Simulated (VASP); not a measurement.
# EuO (Fm-3m) in VASP: further runs

Runs on EuO. Level: PBE+U. Tasks: single point.

All numbers are computed with VASP 6.6.1; they aren't measurements. Logs are shortened: lines on timing, memory, paths and dates and some standing lists are left out, and cuts for length are marked.

**Experimental background.**

A printed reference work, monograph reports, for a bulk crystal of EuO at 300 K: band gap 1.115 eV (optical).

The results are compared with them further down.

**1. The cell of the first run**

The structure is cubic, space group Fm-3m (No. 225). Conventional cell: a = 5.177 Å, b = 5.177 Å, c = 5.177 Å, α = 90.00°, β = 90.00°, γ = 90.00°. Within 3.4 Å of Eu (site symmetry m-3m) lie 6 O at 2.59 Å. O (site symmetry m-3m) has 6 Eu at 2.59 Å within 3.4 Å.

**2. Single point, PBE+U, collinear spin, antiferromagnetic start**

Contents of INCAR:

```
SYSTEM = EuO
  PREC = Accurate
  ENCUT = 600
  EDIFF = 1E-6
  ISMEAR = 0
  SIGMA = 0.05
  LREAL = .FALSE.
  LASPH = .TRUE.
  NELM = 200
  ALGO = Normal
  ISIF = 2
  LWAVE = .FALSE.
  LCHARG = .FALSE.
  ISPIN = 2
  MAGMOM = 7 -7 0 0
  LORBIT = 11
  LMAXMIX = 6
  LDAU = .TRUE.
  LDAUTYPE = 2
  LDAUL = 3 -1
  LDAUU = 6 0
  LDAUJ = 0 0
  LDAUPRINT = 1
  GGA = PE
  NBANDS = 35
  GGA_COMPAT = .FALSE.
```

Contents of KPOINTS:

```
Automatic mesh
0
G
  6 6 4
  0 0 0
```

Contents of POSCAR:

```
EuO
1.0
    0.0000000000      2.5882963236     -2.5882963236
    0.0000000000      2.5882963236      2.5882963236
    5.1765926472      0.0000000000      0.0000000000
Eu O
2 2
Direct
    0.0000000000      0.0000000000      0.0000000000
    0.5000000000      0.5000000000      0.5000000000
    0.0000000000      1.0000000000      0.5000000000
    0.5000000000      1.5000000000      1.0000000000
```

Potentials or basis: VASP PAW PBE potentials, release 64 (Eu, O).

Command:

```bash
$ cat potpaw_PBE.64/Eu/POTCAR potpaw_PBE.64/O/POTCAR > POTCAR
$ mpirun -np 1 vasp_std > vasp.out
```

OUTCAR:

```text
SYSTEM = EuO
   PREC = Accurate
   ENCUT = 600
   EDIFF = 1E-6
   ISMEAR = 0
   LREAL = .FALSE.
   LASPH = .TRUE.
   NELM = 200
   ISIF = 2
   ISPIN = 2
   LORBIT = 11
   GGA = PE

 ion  position               nearest neighbor table
   1  0.000  0.000  0.000-   3 2.59   4 2.59   3 2.59   4 2.59   4 2.59   4 2.59
   2  0.500  0.500  0.500-   3 2.59   4 2.59   4 2.59   3 2.59   3 2.59   3 2.59
   3  0.000  0.000  0.500-   1 2.59   2 2.59   1 2.59   2 2.59   2 2.59   2 2.59
   4  0.500  0.500  0.000-   1 2.59   2 2.59   2 2.59   1 2.59   1 2.59   1 2.59

  LATTYP: Found a simple tetragonal cell.
 ALAT       =     3.6604037643
 C/A-ratio  =     1.4142135624

  Lattice vectors:

 A1 = (   0.0000000000,   2.5882963236,  -2.5882963236)
 A2 = (   0.0000000000,   2.5882963236,   2.5882963236)
 A3 = (   5.1765926472,   0.0000000000,   0.0000000000)

Analysis of symmetry for initial positions (statically):
=====================================================================
 Subroutine PRICEL returns following result:

  LATTYP: Found a face centered cubic cell.
 ALAT       =     5.1765926472
[... 12 lines left out ...]
 Subroutine GETGRP returns: Found 16 space group operations
 (whereof 16 operations were pure point group operations)
 out of a pool of 16 trial point group operations.

The static configuration has the point symmetry D_4h.

Analysis of symmetry for dynamics (positions and initial velocities):
=====================================================================
 Subroutine PRICEL returns following result:

  LATTYP: Found a face centered cubic cell.
 ALAT       =     5.1765926472
[... 12 lines left out ...]
 Subroutine GETGRP returns: Found 16 space group operations
 (whereof 16 operations were pure point group operations)
 out of a pool of 16 trial point group operations.

The dynamic configuration has the point symmetry D_4h.

Analysis of structural, dynamic, and magnetic symmetry:
=====================================================================
 Subroutine PRICEL returns following result:

  LATTYP: Found a face centered cubic cell.
 ALAT       =     5.1765926472
[... 12 lines left out ...]
 Subroutine GETGRP returns: Found 16 space group operations
 (whereof 16 operations were pure point group operations)
 out of a pool of 16 trial point group operations.

The overall configuration has the point symmetry D_4h.

 Subroutine INISYM returns: Found 16 space group operations
 (whereof 16 operations are pure point group operations),
 and found     2 'primitive' translations

----------------------------------------------------------------------------------------

                                     Primitive cell

  volume of cell :      34.6794

  direct lattice vectors                    reciprocal lattice vectors
    -2.588296324 -2.588296324  0.000000000    -0.193177263 -0.193177263  0.193177263
    -2.588296324  0.000000000 -2.588296324    -0.193177263  0.193177263 -0.193177263
    -0.000000000 -2.588296324 -2.588296324     0.193177263 -0.193177263 -0.193177263

  length of vectors
     3.660403764  3.660403764  3.660403764     0.334592835  0.334592835  0.334592835

[... 158 lines left out ...]
  o =  0.9656  v =  0.0000  1.0000  0.0000 -0.0000  0.0000  0.0000  0.0000  0.0000  0.0000  0.0000  0.0000  0.0000  0.0000  0.0000      0.0000  0.0000  0.0000  0.0000  0.0000  0.0000  0.0000  0.0000  0.0000  0.0000  0.0000  0.0000  0.0000  0.0000
  o =  0.9749  v =  0.2871  0.0000  0.9579 -0.0000  0.0000  0.0000 -0.0000  0.0000  0.0000  0.0000  0.0000  0.0000  0.0000  0.0000      0.0000  0.0000  0.0000  0.0000  0.0000  0.0000  0.0000  0.0000  0.0000  0.0000  0.0000  0.0000  0.0000  0.0000
  o =  0.9749  v =  0.0000  0.0000  0.0000  0.8136  0.0000  0.5814  0.0000  0.0000  0.0000  0.0000  0.0000  0.0000  0.0000  0.0000      0.0000  0.0000  0.0000  0.0000  0.0000  0.0000  0.0000  0.0000  0.0000  0.0000  0.0000  0.0000  0.0000  0.0000
  o =  0.9768  v =  0.0000  0.0000 -0.0000 -0.0000 -0.7906  0.0000 -0.6124  0.0000  0.0000  0.0000  0.0000  0.0000  0.0000  0.0000      0.0000  0.0000  0.0000  0.0000  0.0000  0.0000  0.0000  0.0000  0.0000  0.0000  0.0000  0.0000  0.0000  0.0000
  o =  0.9771  v =  0.0000  0.0000 -0.0000 -0.0000  0.6124  0.0000 -0.7906  0.0000  0.0000  0.0000  0.0000  0.0000  0.0000  0.0000      0.0000  0.0000  0.0000  0.0000  0.0000  0.0000  0.0000  0.0000  0.0000  0.0000  0.0000  0.0000  0.0000  0.0000
  o =  0.9773  v = -0.9579  0.0000  0.2871 -0.0000  0.0000  0.0000 -0.0000  0.0000  0.0000  0.0000  0.0000  0.0000  0.0000  0.0000      0.0000  0.0000  0.0000  0.0000  0.0000  0.0000  0.0000  0.0000  0.0000  0.0000  0.0000  0.0000  0.0000  0.0000
  o =  0.9773  v =  0.0000 -0.0000 -0.0000 -0.5814  0.0000  0.8136  0.0000  0.0000  0.0000  0.0000  0.0000  0.0000  0.0000  0.0000      0.0000  0.0000  0.0000  0.0000  0.0000  0.0000  0.0000  0.0000  0.0000  0.0000  0.0000  0.0000  0.0000  0.0000

atom =   2  type =  1  l = 3

 onsite density matrix

spin component  1

  0.0032  0.0000  0.0015  0.0000  0.0000 -0.0000 -0.0000
  0.0000  0.0002 -0.0000  0.0000 -0.0000  0.0000  0.0000
  0.0015 -0.0000  0.0024 -0.0000 -0.0000  0.0000 -0.0000
  0.0000  0.0000 -0.0000  0.0043 -0.0000 -0.0000  0.0000
  0.0000 -0.0000 -0.0000 -0.0000  0.0025  0.0000 -0.0014
 -0.0000  0.0000  0.0000 -0.0000  0.0000  0.0013 -0.0000
 -0.0000  0.0000 -0.0000  0.0000 -0.0014 -0.0000  0.0032

spin component  2

  0.9771  0.0000 -0.0007  0.0000 -0.0000  0.0000  0.0000
  0.0000  0.9656 -0.0000  0.0000 -0.0000 -0.0000 -0.0000
 -0.0007 -0.0000  0.9751  0.0000  0.0000 -0.0000  0.0000
  0.0000  0.0000  0.0000  0.9757  0.0000 -0.0011 -0.0000
 -0.0000 -0.0000  0.0000  0.0000  0.9769 -0.0000 -0.0001
  0.0000 -0.0000 -0.0000 -0.0011 -0.0000  0.9765 -0.0000
  0.0000 -0.0000  0.0000 -0.0000 -0.0001 -0.0000  0.9770

 occupancies and eigenvectors

  o =  0.0002  v =  0.0000 -1.0000 -0.0000  0.0000  0.0000 -0.0000  0.0000  0.0000  0.0000  0.0000  0.0000  0.0000  0.0000  0.0000      0.0000  0.0000  0.0000  0.0000  0.0000  0.0000  0.0000  0.0000  0.0000  0.0000  0.0000  0.0000  0.0000  0.0000
  o =  0.0013  v =  0.0012 -0.0000 -0.0015  0.0095 -0.0000  1.0000 -0.0000  0.0000  0.0000  0.0000  0.0000  0.0000  0.0000  0.0000      0.0000  0.0000  0.0000  0.0000  0.0000  0.0000  0.0000  0.0000  0.0000  0.0000  0.0000  0.0000  0.0000  0.0000
  o =  0.0013  v =  0.6048  0.0000 -0.7964 -0.0000  0.0000 -0.0019  0.0000  0.0000  0.0000  0.0000  0.0000  0.0000  0.0000  0.0000      0.0000  0.0000  0.0000  0.0000  0.0000  0.0000  0.0000  0.0000  0.0000  0.0000  0.0000  0.0000  0.0000  0.0000
  o =  0.0014  v = -0.0000  0.0000  0.0000  0.0000  0.7906  0.0000  0.6124  0.0000  0.0000  0.0000  0.0000  0.0000  0.0000  0.0000      0.0000  0.0000  0.0000  0.0000  0.0000  0.0000  0.0000  0.0000  0.0000  0.0000  0.0000  0.0000  0.0000  0.0000
  o =  0.0043  v =  0.0000  0.0000  0.0000 -0.0000 -0.6124  0.0000  0.7906  0.0000  0.0000  0.0000  0.0000  0.0000  0.0000  0.0000      0.0000  0.0000  0.0000  0.0000  0.0000  0.0000  0.0000  0.0000  0.0000  0.0000  0.0000  0.0000  0.0000  0.0000
  o =  0.0043  v =  0.0035  0.0000  0.0027 -0.9999  0.0000  0.0095 -0.0000  0.0000  0.0000  0.0000  0.0000  0.0000  0.0000  0.0000      0.0000  0.0000  0.0000  0.0000  0.0000  0.0000  0.0000  0.0000  0.0000  0.0000  0.0000  0.0000  0.0000  0.0000
  o =  0.0043  v = -0.7964 -0.0000 -0.6048 -0.0044 -0.0000  0.0000  0.0000  0.0000  0.0000  0.0000  0.0000  0.0000  0.0000  0.0000      0.0000  0.0000  0.0000  0.0000  0.0000  0.0000  0.0000  0.0000  0.0000  0.0000  0.0000  0.0000  0.0000  0.0000
  o =  0.9656  v =  0.0000  0.0000  0.0000  0.0000  0.0000  0.0000  0.0000  0.0000 -1.0000  0.0000 -0.0000  0.0000  0.0000  0.0000      0.0000  0.0000  0.0000  0.0000  0.0000  0.0000  0.0000  0.0000  0.0000  0.0000  0.0000  0.0000  0.0000  0.0000
  o =  0.9749  v =  0.0000  0.0000  0.0000  0.0000  0.0000  0.0000  0.0000  0.0007 -0.0000  0.0023  0.8136  0.0000  0.5814  0.0000      0.0000  0.0000  0.0000  0.0000  0.0000  0.0000  0.0000  0.0000  0.0000  0.0000  0.0000  0.0000  0.0000  0.0000
  o =  0.9749  v =  0.0000  0.0000  0.0000  0.0000  0.0000  0.0000  0.0000  0.2871  0.0000  0.9579 -0.0020 -0.0000 -0.0014 -0.0000      0.0000  0.0000  0.0000  0.0000  0.0000  0.0000  0.0000  0.0000  0.0000  0.0000  0.0000  0.0000  0.0000  0.0000
  o =  0.9768  v =  0.0000  0.0000  0.0000  0.0000  0.0000  0.0000  0.0000  0.0000 -0.0000 -0.0000 -0.0000 -0.7906  0.0000 -0.6124      0.0000  0.0000  0.0000  0.0000  0.0000  0.0000  0.0000  0.0000  0.0000  0.0000  0.0000  0.0000  0.0000  0.0000
  o =  0.9771  v =  0.0000  0.0000  0.0000  0.0000  0.0000  0.0000  0.0000  0.0000 -0.0000 -0.0000 -0.0000  0.6124  0.0000 -0.7906      0.0000  0.0000  0.0000  0.0000  0.0000  0.0000  0.0000  0.0000  0.0000  0.0000  0.0000  0.0000  0.0000  0.0000
  o =  0.9773  v =  0.0000  0.0000  0.0000  0.0000  0.0000  0.0000  0.0000  0.0418 -0.0000 -0.0125 -0.5809  0.0000  0.8128  0.0000      0.0000  0.0000  0.0000  0.0000  0.0000  0.0000  0.0000  0.0000  0.0000  0.0000  0.0000  0.0000  0.0000  0.0000
  o =  0.9773  v =  0.0000  0.0000  0.0000  0.0000  0.0000  0.0000  0.0000  0.9570 -0.0000 -0.2869  0.0254 -0.0000 -0.0355 -0.0000      0.0000  0.0000  0.0000  0.0000  0.0000  0.0000  0.0000  0.0000  0.0000  0.0000  0.0000  0.0000  0.0000  0.0000

 number of electron      45.9999987 magnetization       0.0000000

 Free energy of the ion-electron system (eV)
  ---------------------------------------------------
  ext. energy  EPLUGINS =         0.00000000
  ---------------------------------------------------
  free energy    TOTEN  =       -42.22700960 eV

  energy without entropy =      -42.22700960  energy(sigma->0) =      -42.22700960

 E-fermi :   3.7534     XC(G=0): -10.6488

 val. band max:        3.4561283702   @ k =   0.0000   0.0000   0.0000
 cond. band min:       3.9542119850   @ k =   0.0000   0.0000   0.0000
 fundamental gap:      0.4980836148
 Fermi energy:         3.7534286579

 spin component 1

 k-point     1 :       0.0000    0.0000    0.0000
  band No.  band energies     occupation
      1     -36.0398      1.00000
      2     -32.9207      1.00000
      3     -15.2400      1.00000
      4     -14.8853      1.00000
      5     -14.8853      1.00000
      6     -14.0589      1.00000
[... 1817 lines left out ...]
     34      13.1369      0.00000
     35      13.3286      0.00000

 [... further k-points ...]

------------------------ aborting loop because EDIFF is reached ----------------------------------------

  FORCE on cell =-STRESS in cart. coord.  units (eV):
  Direction    XX          YY          ZZ          XY          YZ          ZX
  --------------------------------------------------------------------------------------
  -------------------------------------------------------------------------------------
  Total        0.0916345     -0.0167656     -0.0167656      0.0000000      0.0000000      0.0000000
  in kB        2.1167412     -0.3872815     -0.3872815      0.0000000      0.0000000      0.0000000
  external PRESSURE =       0.4473928 kB  Pullay stress =       0.0000000 kB

 VOLUME and BASIS-vectors are now :
 -----------------------------------------------------------------------------
  energy-cutoff  :      600.00
  volume of cell :       69.36
      direct lattice vectors                 reciprocal lattice vectors
     0.000000000  2.588296324 -2.588296324     0.000000000  0.193177263 -0.193177263
     0.000000000  2.588296324  2.588296324     0.000000000  0.193177263  0.193177263
     5.176592647  0.000000000  0.000000000     0.193177263  0.000000000  0.000000000

 POSITION                                       TOTAL-FORCE (eV/Angst)
 -----------------------------------------------------------------------------------
      0.00000      0.00000      0.00000         0.000000      0.000000     -0.000000
      2.58830      2.58830      0.00000         0.000000      0.000000      0.000000
      2.58830      0.00000      0.00000         0.000000     -0.000000     -0.000000
      0.00000      2.58830      0.00000         0.000000     -0.000000     -0.000000
 -----------------------------------------------------------------------------------
    total drift:                                0.000000      0.000000      0.000000

  FREE ENERGIE OF THE ION-ELECTRON SYSTEM (eV)
  ---------------------------------------------------
  free  energy   TOTEN  =       -42.2270095978 eV

  energy  without entropy=      -42.2270095978  energy(sigma->0) =      -42.22700960

 total charge

# of ion       s       p       d       f       tot
--------------------------------------------------
    1        2.032   5.802   0.284   6.832  14.950
    2        2.032   5.802   0.284   6.832  14.950
    3        1.551   3.403   0.000   0.000   4.953
    4        1.551   3.403   0.000   0.000   4.953
--------------------------------------------------
tot          7.166  18.410   0.568  13.665  39.808

 magnetization (x)

# of ion       s       p       d       f       tot
--------------------------------------------------
    1       -0.015  -0.117   0.038   6.800   6.706
    2        0.015   0.117  -0.038  -6.800  -6.706
    3        0.002   0.030   0.000   0.000   0.031
    4       -0.002  -0.030   0.000   0.000  -0.031
--------------------------------------------------
tot          0.000   0.000   0.000   0.000   0.000
```

Run time: 6 min. Hardware: 1 thread of Oxide Virtual Turin-like, shared host; peak memory 0.28 GiB.

Results:

```yaml
Free_energy: -42.2270 eV
Pressure: 0.0 GPa
Band_gap_on_the_k_mesh: 0.50 eV
Net_moment: 0.00 μB per cell
Site_moments: Eu +6.71, -6.71; O +0.03, -0.03 μB
Valence_electrons_inside_the_program's_atomic_spheres: Eu 14.95; O 4.95
```

Eigenvalues of the final occupation matrices:
```csv
site,spin,trace,eigenvalues
site 1 f,1,6.82,0.97 0.97 0.97 0.98 0.98 0.98 0.98
site 1 f,2,0.02,0.00 0.00 0.00 0.00 0.00 0.00 0.00
site 2 f,1,0.02,0.00 0.00 0.00 0.00 0.00 0.00 0.00
site 2 f,2,6.82,0.97 0.97 0.97 0.98 0.98 0.98 0.98
```

Caveat: spin-orbit coupling is left out, which moves the levels of the heavy elements.

**3. Single point, PBE+U, collinear spin, ferromagnetic start**

Contents of INCAR:

```
SYSTEM = EuO
PREC = Accurate ; ENCUT = 600
EDIFF = 1E-6 ; ISMEAR = 0
SIGMA = 0.05 ; LREAL = .FALSE.
LASPH = .TRUE. ; NELM = 200
ALGO = Normal ; ISIF = 2
LWAVE = .FALSE. ; LCHARG = .FALSE.
ISPIN = 2 ; MAGMOM = 7 7 0 0
LORBIT = 11 ; LMAXMIX = 6
LDAU = .TRUE. ; LDAUTYPE = 2
LDAUL = 3 -1 ; LDAUU = 6 0
LDAUJ = 0 0 ; LDAUPRINT = 1
GGA = PE ; NBANDS = 35
GGA_COMPAT = .FALSE.
```

Contents of KPOINTS:

```
Automatic mesh
0
G
  8 8 8
  0 0 0
```

Contents of POSCAR:

```
EuO
1.0
   -2.5882963236     -2.5882963236      5.1765926472
   -5.1765926472     -2.5882963236      2.5882963236
   -2.5882963236     -5.1765926472      2.5882963236
Eu O
2 2
Direct
    0.0000000000      0.0000000000      0.0000000000
    0.5000000000      0.5000000000      0.5000000000
    1.2500000000     -0.7500000000     -0.7500000000
    1.7500000000     -0.2500000000     -0.2500000000
```

Potentials or basis: VASP PAW PBE potentials, release 64 (Eu, O).

Command:

```bash
$ cat potpaw_PBE.64/Eu/POTCAR potpaw_PBE.64/O/POTCAR > POTCAR
$ mpirun -np 1 vasp_std > vasp.out
```

OUTCAR:

```text
SYSTEM = EuO
   PREC = Accurate
   ENCUT = 600
   EDIFF = 1E-6
   ISMEAR = 0
   LREAL = .FALSE.
   LASPH = .TRUE.
   NELM = 200
   ISIF = 2
   ISPIN = 2
   LORBIT = 11
   GGA = PE

 ion  position               nearest neighbor table
   1  0.000  0.000  0.000-   4 2.59   4 2.59   4 2.59   3 2.59   3 2.59   3 2.59
   2  0.500  0.500  0.500-   3 2.59   3 2.59   3 2.59   4 2.59   4 2.59   4 2.59
   3  0.250  0.250  0.250-   1 2.59   1 2.59   1 2.59   2 2.59   2 2.59   2 2.59
   4  0.750  0.750  0.750-   2 2.59   2 2.59   2 2.59   1 2.59   1 2.59   1 2.59

  LATTYP: Found a trigonal (rhomboedric) cell.
 ALAT       =     6.3400052959
 COS(alpha) =     0.8333333333

  Lattice vectors:

 A1 = (  -2.5882963236,  -2.5882963236,   5.1765926472)
[... 2146 lines left out ...]

------------------------ aborting loop because EDIFF is reached ----------------------------------------

  FORCE on cell =-STRESS in cart. coord.  units (eV):
  Direction    XX          YY          ZZ          XY          YZ          ZX
  --------------------------------------------------------------------------------------
  -------------------------------------------------------------------------------------
  Total       -0.1635929     -0.1635929     -0.1635929     -0.0008106      0.0008106      0.0008106
  in kB       -3.7789669     -3.7789669     -3.7789669     -0.0187241      0.0187241      0.0187241
  external PRESSURE =      -3.7789669 kB  Pullay stress =       0.0000000 kB

 VOLUME and BASIS-vectors are now :
 -----------------------------------------------------------------------------
  energy-cutoff  :      600.00
  volume of cell :       69.36
      direct lattice vectors                 reciprocal lattice vectors
    -2.588296324 -2.588296324  5.176592647     0.096588632  0.096588632  0.289765895
    -5.176592647 -2.588296324  2.588296324    -0.289765895  0.096588632 -0.096588632
    -2.588296324 -5.176592647  2.588296324     0.096588632 -0.289765895 -0.096588632

 POSITION                                       TOTAL-FORCE (eV/Angst)
 -----------------------------------------------------------------------------------
      0.00000      0.00000      0.00000         0.000000      0.000000     -0.000000
     -5.17659     -5.17659      5.17659         0.000000     -0.000000      0.000000
     -2.58830     -2.58830      2.58830        -0.000000      0.000000     -0.000000
     -7.76489     -7.76489      7.76489        -0.000000     -0.000000     -0.000000
 -----------------------------------------------------------------------------------
    total drift:                               -0.000000     -0.000000      0.000000

  FREE ENERGIE OF THE ION-ELECTRON SYSTEM (eV)
  ---------------------------------------------------
  free  energy   TOTEN  =       -42.2712001689 eV

  energy  without entropy=      -42.2710746933  energy(sigma->0) =      -42.27113743

 total charge

# of ion       s       p       d       f       tot
--------------------------------------------------
    1        2.032   5.800   0.291   6.821  14.944
    2        2.032   5.800   0.291   6.821  14.944
    3        1.551   3.401   0.000   0.000   4.952
    4        1.551   3.401   0.000   0.000   4.952
--------------------------------------------------
tot          7.166  18.402   0.583  13.642  39.792

 magnetization (x)

# of ion       s       p       d       f       tot
--------------------------------------------------
    1       -0.014  -0.114   0.067   6.789   6.728
    2       -0.014  -0.114   0.067   6.789   6.728
    3       -0.004  -0.087   0.000   0.000  -0.092
    4       -0.004  -0.087   0.000   0.000  -0.092
--------------------------------------------------
tot         -0.038  -0.402   0.133  13.579  13.272
```

It took 47 min on 1 thread of Oxide Virtual Turin-like, shared host; peak memory 0.67 GiB.

What came out:

```yaml
Free_energy: -42.2712 eV
Pressure: -0.4 GPa
Band_gap_on_the_k_mesh: 0.06 eV
Net_moment: 14.00 μB per cell
Site_moments: Eu +6.73; O -0.09 μB
Valence_electrons_inside_the_program's_atomic_spheres: Eu 14.94; O 4.95
```

Eigenvalues of the final occupation matrices:
```
    site  spin  trace                         eigenvalues
site 1 f     1   6.81  0.96 0.97 0.97 0.97 0.98 0.98 0.98
site 1 f     2   0.02  0.00 0.00 0.00 0.00 0.00 0.00 0.00
site 2 f     1   6.81  0.96 0.97 0.97 0.97 0.98 0.98 0.98
site 2 f     2   0.02  0.00 0.00 0.00 0.00 0.00 0.00 0.00
```

Caveat: spin-orbit coupling is left out, which moves the levels of the heavy elements. The state reached can hang on the start; a lower one may exist.

**4. Comparison with measurements**

Step 2. A measured gap of EuO is 1.115 eV (optical; 300 K; a printed reference work, monograph); the calculated 0.50 eV misses it by -0.62 eV. Spin-orbit coupling on Eu is left out. The value is that of PBE+U on a finite k mesh, which can miss the band edges, without temperature or zero-point motion.
